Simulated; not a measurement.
Computed with DFT PBE, scalar-relativistic, plane waves, PAW. Several structures of Li2AlO2 were relaxed, and the powder pattern of one of them was computed from 10° to 70° in 2θ (λ = 1.5406 Å; lines under 1 % are left out).

Cu Kα1 powder pattern (kinematic, no thermal factors).
```
2θ (°)  relative intensity
 19.61                   6
 24.02                 100
 44.51                  11
 44.54                  34
 44.64                  20
 49.19                   1
 57.38                  23
 61.27                   2
 61.45                   3
 64.89                  19
 68.09                   5
```

Problem. Which structure gives it?
A.

Space group P-3m1 (No. 164). a = 2.834 Å, b = 2.834 Å, c = 7.471 Å, α = 90.00°, β = 90.00°, γ = 120.00°
```json
{"atom": "Li", "site": "2d", "symmetry": "3m.", "x": "0.6667", "y": "0.3333", "z": "0.3212"}
{"atom": "Al", "site": "1a", "symmetry": "-3m.", "x": "0.0000", "y": "0.0000", "z": "0.0000"}
{"atom": "O", "site": "2d", "symmetry": "3m.", "x": "0.3333", "y": "0.6667", "z": "0.1375"}
```

B.

Space group Immm (No. 71). a = 2.752 Å, b = 4.057 Å, c = 9.046 Å, α = 90.00°, β = 90.00°, γ = 90.00°
```json
{"atom": "Li", "site": "4i", "symmetry": "mm2", "x": "0.5000", "y": "0.5000", "z": "0.8036"}
{"atom": "Al", "site": "2a", "symmetry": "mmm", "x": "0.0000", "y": "0.0000", "z": "0.0000"}
{"atom": "O", "site": "4j", "symmetry": "mm2", "x": "0.5000", "y": "0.0000", "z": "0.8586"}
```

C.

Space group R-3m:H (No. 166). a = 2.832 Å, b = 2.832 Å, c = 22.694 Å, α = 90.00°, β = 90.00°, γ = 120.00°
```json
{"atom": "Li", "site": "6c", "symmetry": "3m", "x": "0.6667", "y": "0.3333", "z": "0.7724"}
{"atom": "Al", "site": "3a", "symmetry": "-3m", "x": "0.0000", "y": "0.0000", "z": "0.0000"}
{"atom": "O", "site": "6c", "symmetry": "3m", "x": "0.3333", "y": "0.6667", "z": "0.9547"}
```

Solution. B. Its strongest line, at 2θ = 24.02°, has d = λ/(2 sin θ) = 3.702 Å and is the (0 1 1) reflection of the conventional Immm cell with a = 2.752 Å, b = 4.057 Å, c = 9.046 Å. The others have their strongest lines at 11.8° (A); 11.7° (C).

The cells needn't be stable.
